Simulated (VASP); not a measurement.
# TePb (Fm-3m) in VASP: a series of runs

Aim: see how the results for TePb move with the level of theory and the settings. Levels: PBE-based screened hybrid with 40 % exact exchange, r2SCAN. Tasks: single point.

Everything below comes from runs of VASP 6.6.1. Logs are shortened: lines on timing, memory, paths and dates and some standing lists are left out, and cuts for length are marked.

**Experimental background.**

From a printed reference work, monograph, for a bulk crystal of TePb at 4.2 K: band gap 0.19 eV (direct).

The results are compared with them further down.

## (1) The cell of the first run

It takes space group Fm-3m (No. 225, cubic). The conventional cell has a = 6.536 Å, b = 6.536 Å, c = 6.536 Å, α = 90.00°, β = 90.00°, γ = 90.00°. Te (site symmetry m-3m) has 6 Pb at 3.27 Å within 4.3 Å. Within 4.3 Å of Pb (site symmetry m-3m) lie 6 Te at 3.27 Å.

## (2) Single point, PBE-based screened hybrid with 40 % exact exchange

Contents of POSCAR:

```
TePb
1.0
    0.0000000000      3.2678555508      3.2678555508
    3.2678555508      0.0000000000      3.2678555508
    3.2678555508      3.2678555508      0.0000000000
Te Pb
1 1
Direct
    0.5000000000      0.5000000000      0.5000000000
    0.0000000000      0.0000000000      0.0000000000
```

Contents of INCAR.step1:

```
SYSTEM = TePb
PREC     = Accurate       ! precision mode
ENCUT    = 520            ! plane-wave cutoff, eV
EDIFF    = 1E-5           ! SCF threshold, eV
ISMEAR   = 0              ! smearing method
SIGMA    = 0.01           ! smearing width, eV
LREAL    = .False.        ! projectors in reciprocal space
LASPH    = .True.         ! aspherical terms in the spheres
NELM     = 60             ! most SCF steps
ALGO     = Normal         ! electronic algorithm
ISIF     = 2              ! what is computed and relaxed
LWAVE    = .True.         ! write WAVECAR
LCHARG   = .False.        ! write CHGCAR
GGA      = PE             ! functional
NBANDS   = 17             ! bands
```

Contents of INCAR.step2:

```
SYSTEM = TePb
PREC     = Accurate       ! precision mode
ENCUT    = 520            ! plane-wave cutoff, eV
EDIFF    = 1E-6           ! SCF threshold, eV
ISMEAR   = 0              ! smearing method
SIGMA    = 0.01           ! smearing width, eV
LREAL    = .False.        ! projectors in reciprocal space
LASPH    = .True.         ! aspherical terms in the spheres
NELM     = 60             ! most SCF steps
ALGO     = Normal         ! electronic algorithm
ISIF     = 2              ! what is computed and relaxed
LWAVE    = .False.        ! write WAVECAR
LCHARG   = .False.        ! write CHGCAR
GGA      = PE             ! functional
LHFCALC  = .True.         ! exact exchange
AEXX     = 0.4            ! exact-exchange fraction
HFSCREEN = 0.3            ! screening, 1/A
PRECFOCK = Normal       
ISTART   = 1            
NBANDS   = 17             ! bands
```

Contents of KPOINTS:

```
Automatic mesh
0
Gamma
  4 4 4
  0 0 0
```

Potentials or basis: VASP PAW PBE potentials, release 64 (Te, Pb_d).

Run with:

```
$ cat potpaw_PBE.64/Te/POTCAR potpaw_PBE.64/Pb_d/POTCAR > POTCAR
$ cp INCAR.step1 INCAR
$ mpirun -np 1 vasp_std > vasp.out
$ cp INCAR.step2 INCAR
$ mpirun -np 1 vasp_std > vasp.out
```

OUTCAR:

```text
SYSTEM = TePb
   PREC = Accurate
   ENCUT = 520
   EDIFF = 1E-6
   ISMEAR = 0
   LREAL = .False.
   LASPH = .True.
   NELM = 60
   ISIF = 2
   GGA = PE
   LHFCALC = .True.
   AEXX = 0.4
   HFSCREEN = 0.3
   PRECFOCK = Normal
   ISTART = 1

 ion  position               nearest neighbor table
   1  0.500  0.500  0.500-   2 3.27   2 3.27   2 3.27   2 3.27   2 3.27   2 3.27
   2  0.000  0.000  0.000-   1 3.27   1 3.27   1 3.27   1 3.27   1 3.27   1 3.27

  LATTYP: Found a face centered cubic cell.
 ALAT       =     6.5357111016

  Lattice vectors:

 A1 = (   0.0000000000,   3.2678555508,   3.2678555508)
 A2 = (   3.2678555508,   0.0000000000,   3.2678555508)
 A3 = (   3.2678555508,   3.2678555508,   0.0000000000)

Analysis of symmetry for initial positions (statically):
=====================================================================
 Subroutine PRICEL returns:
 Original cell was already a primitive cell.

 Routine SETGRP: Setting up the symmetry group for a
 face centered cubic supercell.

 Subroutine GETGRP returns: Found 48 space group operations
 (whereof 48 operations were pure point group operations)
 out of a pool of 48 trial point group operations.

The static configuration has the point symmetry O_h .

Analysis of symmetry for dynamics (positions and initial velocities):
=====================================================================
 Subroutine PRICEL returns:
 Original cell was already a primitive cell.

 Routine SETGRP: Setting up the symmetry group for a
 face centered cubic supercell.

 Subroutine GETGRP returns: Found 48 space group operations
 (whereof 48 operations were pure point group operations)
 out of a pool of 48 trial point group operations.

The dynamic configuration has the point symmetry O_h .

 Subroutine INISYM returns: Found 48 space group operations
 (whereof 48 operations are pure point group operations),
 and found     1 'primitive' translations

----------------------------------------------------------------------------------------

                                     Primitive cell

  volume of cell :      69.7941

  direct lattice vectors                    reciprocal lattice vectors
     0.000000000  3.267855551  3.267855551    -0.153005539  0.153005539  0.153005539
     3.267855551  0.000000000  3.267855551     0.153005539 -0.153005539  0.153005539
     3.267855551  3.267855551  0.000000000     0.153005539  0.153005539 -0.153005539

  length of vectors
     4.621445640  4.621445640  4.621445640     0.265013367  0.265013367  0.265013367

  position of ions in fractional coordinates (direct lattice)
     0.500000000  0.500000000  0.500000000
     0.000000000  0.000000000  0.000000000

  ion indices of the primitive-cell ions
   primitive index   ion index
                 1           1
                 2           2

----------------------------------------------------------------------------------------

 KPOINTS: Automatic mesh

Automatic generation of k-mesh.
 Grid dimensions read from file:
 generate k-points for:    4    4    4

 Generating k-lattice:

  Cartesian coordinates                     Fractional coordinates (reciprocal lattice)
    -0.038251385  0.038251385  0.038251385     0.250000000  0.000000000  0.000000000
     0.038251385 -0.038251385  0.038251385     0.000000000  0.250000000  0.000000000
     0.038251385  0.038251385 -0.038251385     0.000000000  0.000000000  0.250000000

  Length of vectors
     0.066253342  0.066253342  0.066253342

  Shift w.r.t. Gamma in fractional coordinates (k-lattice)
     0.000000000  0.000000000  0.000000000

 Subroutine IBZKPT returns following result:
 ===========================================

 Found      8 irreducible k-points:

 Following reciprocal coordinates:
            Coordinates               Weight
  0.000000  0.000000  0.000000      1.000000
  0.250000  0.000000  0.000000      8.000000
  0.500000  0.000000  0.000000      4.000000
  0.250000  0.250000  0.000000      6.000000
  0.500000  0.250000  0.000000     24.000000
 -0.250000  0.250000  0.000000     12.000000
  0.500000  0.500000  0.000000      3.000000
 -0.250000  0.500000  0.250000      6.000000
   k-points           NKPTS =      8   k-points in BZ     NKDIM =     64   number of bands    NBANDS=     17
   number of dos      NEDOS =    301   number of ions     NIONS =      2
   total plane-waves  NPLWV =  46656
   dimension x,y,z NGX =    36 NGY =   36 NGZ =   36
   dimension x,y,z NGXF=    72 NGYF=   72 NGZF=   72
   ions per type =               1   1
   NGX,Y,Z   is equivalent  to a cutoff of  12.95, 12.95, 12.95 a.u.
   NGXF,Y,Z  is equivalent  to a cutoff of  25.90, 25.90, 25.90 a.u.
 SYSTEM =  TePb
   PREC   = accura    normal or accurate (medium, high low for compatibility)
   ISTART =      1    job   : 0-new  1-cont  2-samecut
   ICHARG =      0    charge: 1-file 2-atom 10-const
   ISPIN  =      1    spin polarized calculation?
   LNONCOLLINEAR =      F non collinear calculations
   LSORBIT =      F    spin-orbit coupling
   LASPH  =      T    aspherical Exc in radial PAW
   ENCUT  =  520.0 eV  38.22 Ry    6.18 a.u.   8.59  8.59  8.59*2*pi/ulx,y,z
   NELM   =     60;   NELMIN=  2; NELMDL=  0     # of ELM steps
   EDIFF  = 0.1E-05   stopping-criterion for ELM
   LREAL  =      F    real-space projection
   EDIFFG = 0.1E-04   stopping-criterion for IOM
   NSW    =      0    number of steps for IOM
   IBRION =     -1    ionic relax: 0-MD 1-quasi-New 2-CG
   NFREE  =      0    steps in history (QN), initial steepest desc. (CG)
   ISIF   =      2    stress and relaxation
   ISYM   =      3    0-nonsym 1-usesym 2-fastsym
   POTIM  = 0.5000    time-step for ionic-motion
   TEBEG  =    0.0;   TEEND  =   0.0 temperature during run
   PSTRESS=    0.0 pullay stress
   NELECT =      20.0000    total number of electrons
   NUPDOWN=      -1.0000    fix difference up-down
   EMIN   =  10.00;   EMAX   =-10.00  energy-range for DOS
   EFERMI =   0.00;   METHOD = LEGACY
   ISMEAR =     0;   SIGMA  =   0.01  broadening in eV -4-tet -1-fermi 0-gaus
   EFERMI_NEDOS =   21; number of points for ismear=-14 and -15
   IALGO  =     38    algorithm
   IMIX   =      1    mixing-type and parameters
     AMIX     =   0.40;   BMIX     =  1.00
     AMIX_MAG =   1.60;   BMIX_MAG =  1.00
  volume/ion in A,a.u.               =      34.90       235.50
  Fermi-wavevector in a.u.,A,eV,Ry     =   1.079308  2.039596 15.849499  1.164905
  Thomas-Fermi vector in A             =   2.215269
   LORBIT       =      0    0 simple, 1 ext, 2 COOP (PROOUT), +10 PAW based schemes
   GGA     = PE    functional components
   LHFCALC =     T    Hartree Fock is set to
   PRECFOCK=normal    Normal, Fast or Accurate (Low or Medium for compatibility)
   ENCUT4O =  -1.0   cutoff for four orbital integrals eV
   NKREDX  =     1    reduce k-point grid by
   NKREDY  =     1    reduce k-point grid by
   NKREDZ  =     1    reduce k-point grid by
   AEXX    =    0.4000 exact exchange contribution
   HFSCREEN=    0.3000 screening length (either q_TF or 0.3 A-1)
   HFSCREENC=   0.3000 screening length for correlation (either q_TF or 0.3 A-1)
   ENCUTFOCK=  -1.0 apply spherical cutoff to Coloumb kernel
   IVDW    =     0    specifies the selected vdW correction
   LEPSILON=     F    determine dielectric tensor
   LRPA    =     F    only Hartree local field effects (RPA)
 non-spin polarized calculation
 Gauss-broadening in eV      SIGMA  =   0.01
  energy-cutoff  :      520.00
  volume of cell :       69.79
 maximum number of plane-waves:      1893
 NGX is ok and might be reduce to    36

 number of electron      20.0000002 magnetization

 Free energy of the ion-electron system (eV)
  ---------------------------------------------------
  ext. energy  EPLUGINS =         0.00000000
  ---------------------------------------------------
  free energy    TOTEN  =        -9.47447043 eV

  energy without entropy =       -9.47447043  energy(sigma->0) =       -9.47447043

 E-fermi :   4.8941     XC(G=0):  -6.9539

 val. band max:        4.8346206972   @ k =   0.5000   0.0000   0.0000
 cond. band min:       6.0401941910   @ k =   0.5000   0.0000   0.0000
 fundamental gap:      1.2055734939
 Fermi energy:         4.8940531221

 k-point     1 :       0.0000    0.0000    0.0000
  band No.  band energies     occupation
      1     -14.5566      2.00000
      2     -14.5566      2.00000
      3     -14.5374      2.00000
      4     -14.5374      2.00000
      5     -14.5374      2.00000
      6      -8.6411      2.00000
[... 9 lines left out ...]
     16      11.3971      0.00000
     17      13.0189      0.00000

 k-point     2 :       0.2500    0.0000    0.0000
  band No.  band energies     occupation
      1     -14.5638      2.00000
      2     -14.5638      2.00000
      3     -14.5362      2.00000
      4     -14.5307      2.00000
      5     -14.5307      2.00000
      6      -8.0671      2.00000
[... 9 lines left out ...]
     16      12.5687      0.00000
     17      15.9935      0.00000

 k-point     3 :       0.5000    0.0000    0.0000
  band No.  band energies     occupation
      1     -14.5718      2.00000
      2     -14.5718      2.00000
      3     -14.5354      2.00000
      4     -14.5232      2.00000
      5     -14.5232      2.00000
      6      -7.0873      2.00000
[... 9 lines left out ...]
     16      15.1002      0.00000
     17      15.1002      0.00000

 k-point     4 :       0.2500    0.2500    0.0000
  band No.  band energies     occupation
      1     -14.5816      2.00000
      2     -14.5519      2.00000
      3     -14.5414      2.00000
      4     -14.5266      2.00000
      5     -14.5266      2.00000
      6      -7.8888      2.00000
[... 9 lines left out ...]
     16      14.2071      0.00000
     17      14.2080      0.00000

 k-point     5 :       0.5000    0.2500    0.0000
  band No.  band energies     occupation
      1     -14.5920      2.00000
      2     -14.5589      2.00000
      3     -14.5374      2.00000
      4     -14.5231      2.00000
      5     -14.5197      2.00000
      6      -6.9772      2.00000
[... 9 lines left out ...]
     16      15.5412      0.00000
     17      16.3338      0.00000

 k-point     6 :      -0.2500    0.2500    0.0000
  band No.  band energies     occupation
      1     -14.5747      2.00000
      2     -14.5689      2.00000
      3     -14.5317      2.00000
      4     -14.5273      2.00000
      5     -14.5257      2.00000
      6      -7.2735      2.00000
[... 9 lines left out ...]
     16      14.3345      0.00000
     17      15.1135      0.00000

 k-point     7 :       0.5000    0.5000    0.0000
  band No.  band energies     occupation
      1     -14.6138      2.00000
      2     -14.5471      2.00000
      3     -14.5456      2.00000
      4     -14.5150      2.00000
      5     -14.5150      2.00000
      6      -6.8135      2.00000
[... 9 lines left out ...]
     16      16.4400      0.00000
     17      16.9396      0.00000

 k-point     8 :      -0.2500    0.5000    0.2500
  band No.  band energies     occupation
      1     -14.5972      2.00000
      2     -14.5602      2.00000
      3     -14.5308      2.00000
      4     -14.5308      2.00000
      5     -14.5150      2.00000
      6      -6.6567      2.00000
[... 9 lines left out ...]
     16      16.7471      0.00000
     17      16.8684      0.00000

------------------------ aborting loop because EDIFF is reached ----------------------------------------

  FORCE on cell =-STRESS in cart. coord.  units (eV):
  Direction    XX          YY          ZZ          XY          YZ          ZX
  --------------------------------------------------------------------------------------
  -------------------------------------------------------------------------------------
  Total       -0.4264997     -0.4264997     -0.4264997     -0.0000000      0.0000000      0.0000000
  in kB       -9.7906325     -9.7906325     -9.7906325     -0.0000000      0.0000000      0.0000000
  external PRESSURE =      -9.7906325 kB  Pullay stress =       0.0000000 kB

 VOLUME and BASIS-vectors are now :
 -----------------------------------------------------------------------------
  energy-cutoff  :      520.00
  volume of cell :       69.79
      direct lattice vectors                 reciprocal lattice vectors
     0.000000000  3.267855551  3.267855551    -0.153005539  0.153005539  0.153005539
     3.267855551  0.000000000  3.267855551     0.153005539 -0.153005539  0.153005539
     3.267855551  3.267855551  0.000000000     0.153005539  0.153005539 -0.153005539

 POSITION                                       TOTAL-FORCE (eV/Angst)
 -----------------------------------------------------------------------------------
      3.26786      3.26786      3.26786         0.000000      0.000000      0.000000
      0.00000      0.00000      0.00000        -0.000000     -0.000000      0.000000
 -----------------------------------------------------------------------------------
    total drift:                                0.000001      0.000001     -0.000001

  FREE ENERGIE OF THE ION-ELECTRON SYSTEM (eV)
  ---------------------------------------------------
  free  energy   TOTEN  =        -9.4744704304 eV

  energy  without entropy=       -9.4744704304  energy(sigma->0) =       -9.47447043
```

It took 14 min on 1 thread of Intel Xeon Platinum 8124M at 3.00GHz (Skylake/Cascade Lake), shared host; peak memory 0.32 GiB.

Results:

* Free energy: -9.4745 eV
* Pressure: -1.0 GPa
* Band gap on the k mesh: 1.21 eV

Caveat: the PAW data sets were made with another functional, which shifts forces and pressure a little; spin-orbit coupling is left out, which moves the levels of the heavy elements.

## (3) Single point, r2SCAN

POSCAR is that of step 2.

Contents of INCAR.step1:

```
  ALGO = Normal
  EDIFF = 1E-5
  ENCUT = 550
  GGA = PE
  GGA_COMPAT = False
  ISMEAR = 0
  LASPH = True
  LCHARG = False
  LREAL = False
  LWAVE = True
  NBANDS = 17
  NELM = 120
  PREC = Accurate
  SIGMA = 0.01
```

Contents of INCAR.step2:

```
  ALGO = Normal
  EDIFF = 1E-6
  ENCUT = 550
  GGA_COMPAT = False
  ISIF = 2
  ISMEAR = 0
  ISTART = 1
  LASPH = True
  LCHARG = False
  LMIXTAU = True
  LREAL = False
  LWAVE = False
  METAGGA = R2SCAN
  NBANDS = 17
  NELM = 120
  PREC = Accurate
  SIGMA = 0.01
```

Contents of KPOINTS:

```
k-points
0
Gamma
  6 6 6
```

Potentials or basis: VASP PAW PBE potentials, release 64 (Te, Pb_d).

Run with:

```
$ cat potpaw_PBE.64/Te/POTCAR potpaw_PBE.64/Pb_d/POTCAR > POTCAR
$ cp INCAR.step1 INCAR
$ mpirun -np 1 vasp_std > vasp.out
$ cp INCAR.step2 INCAR
$ mpirun -np 1 vasp_std > vasp.out
```

It took 74 s on 1 thread of Intel Xeon (Emerald Rapids), shared host; peak memory 0.22 GiB.

It converged, with:

| Item | Value |
| --- | --- |
| Free energy | -82.7065 eV |
| Pressure | 0.0 GPa |
| Band gap on the k mesh | 1.09 eV |

Levels at points of the mesh, in eV from the valence-band top:
| k point | band 8 | band 9 | band 10 | band 11 | band 12 | band 13 |
| --- | --- | --- | --- | --- | --- | --- |
| (0.00, 0.00, 0.00) | -1.35 | -1.35 | -1.35 | 4.32 | 4.32 | 4.32 |
| (0.50, 0.00, 0.00) | -0.90 | -0.90 | 0.00 | 1.09 | 1.51 | 1.51 |
| (0.50, 0.50, 0.00) | -4.41 | -2.76 | -2.76 | 3.74 | 5.71 | 5.71 |

Caveat: the PAW data sets were made with another functional, which shifts forces and pressure a little; spin-orbit coupling is left out, which moves the levels of the heavy elements.

## (4) How close it comes

Step 2. Against the measured gap of TePb, 0.19 eV (direct; 4.2 K; a printed reference work, monograph), the calculated 1.21 eV is off by +1.02 eV. So large a miss can be the level of theory's own, or it may mean another phase, state or a wrong row. Spin-orbit coupling on Pb, Te is left out. The value is that of PBE-based screened hybrid with 40 % exact exchange on a finite k mesh, which can miss the band edges, without temperature or zero-point motion.

Step 3. A measured gap of TePb is 0.19 eV (direct; 4.2 K; a printed reference work, monograph); the calculated 1.09 eV misses it by +0.90 eV. Spin-orbit coupling on Pb, Te is left out. The value is that of r2SCAN on a finite k mesh, which can miss the band edges, without temperature or zero-point motion.
